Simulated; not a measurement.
Method: DFT PBE, scalar-relativistic, plane waves, PAW. All cells share a 420 eV cutoff and Γ-centred k meshes spaced about 0.3 Å⁻¹ or finer (0.25 for metals, 2π included). No spin polarisation.

Relaxed structures of GaSe4, with energies over the first row. Coordination counts Se atoms around Ga (those within 1.25 times the shortest such distance or 1.15 times the sum of covalent radii; the shortest distance is added where it is long for a bond).

```json
{"#": "1", "form": "P-3m1", "sites": "Ga 2c; Se 2d, 2d, 2c, 2d", "V (Å³/atom)": "27.3", "coordination": "Ga 3", "ΔE (meV/atom)": "0"}
{"#": "2", "form": "P-42_1c", "sites": "Ga 2a; Se 8e", "V (Å³/atom)": "27.8", "coordination": "Ga 4", "ΔE (meV/atom)": "22"}
{"#": "3", "form": "P-3m1", "sites": "Ga 1a; Se 2d, 2d", "V (Å³/atom)": "21.9", "coordination": "Ga 6", "ΔE (meV/atom)": "140"}
{"#": "4", "form": "P4/mcc", "sites": "Ga 2a; Se 8m", "V (Å³/atom)": "24.0", "coordination": "Ga 8 from 2.9 Å", "ΔE (meV/atom)": "144"}
```

A further structure, relaxed alike:

```
CELL_PARAMETERS angstrom
5.55551 0.00000 0.00000
0.00000 5.55551 0.00000
0.00000 0.00000 9.46615
ATOMIC_POSITIONS crystal
Ga 0.00000 0.00000 0.75000
Ga 0.00000 0.00000 0.25000
Se 0.72755 0.27245 0.62482
Se 0.27245 0.72755 0.62482
Se 0.72755 0.72755 0.87518
Se 0.27245 0.27245 0.87518
Se 0.72755 0.27245 0.37517
Se 0.27245 0.72755 0.37517
Se 0.27245 0.27245 0.12483
Se 0.72755 0.72755 0.12483
```

Task: Place it among the others.

Result: It falls between rows 2 and 3, 54 meV/atom above row 1, with space group P4_2/mcm (No. 132) and 29.2 Å³/atom. Counting Se atoms around Ga, this cell has Ga 4 and row 1 has Ga 3. This cell holds Se–Se pairs (shortest 2.36 Å); in row 1 the shortest Se–Se distance is 2.68 Å, near bonding range too. Ga has 4 Se at 2.45 Å; around Se lie 1 Se at 2.36 Å and 1 Ga at 2.45 Å.

The k mesh leaves some 4 meV/atom of noise in the energy of each metallic cell. No dispersion correction is applied, so the spacing and binding between layers, chains or molecules are poorly described (P-3m1 at 27.3 Å³/atom, P-42_1c, P4_2/mcm, P-3m1 at 21.9 Å³/atom), and this can change margins and order among such cells. In P-3m1 at 21.9 Å³/atom an odd number of electrons in the primitive cell allows no gap without spin; a larger cell or a magnetic state could open one. With atoms moved at random, row 1 came back. Row 2, row 3, row 4 and the further cell had no clear such test and can be saddle points.

Time and hardware: 5 of the runs behind this (PBE cell relaxation; inputs of 5 to 10 atoms) took 2 to 4.8 min of wall time each (median 2.1 min), on one thread of Intel Xeon at 2.7 GHz. Launch command: `dft run input.yaml --threads 1 --pin off --max-ram 2560MiB --backend cpu --events-out ev --progress --plain --runs-dir out`. The hosts were shared, so the times are rough. The program was a development build.
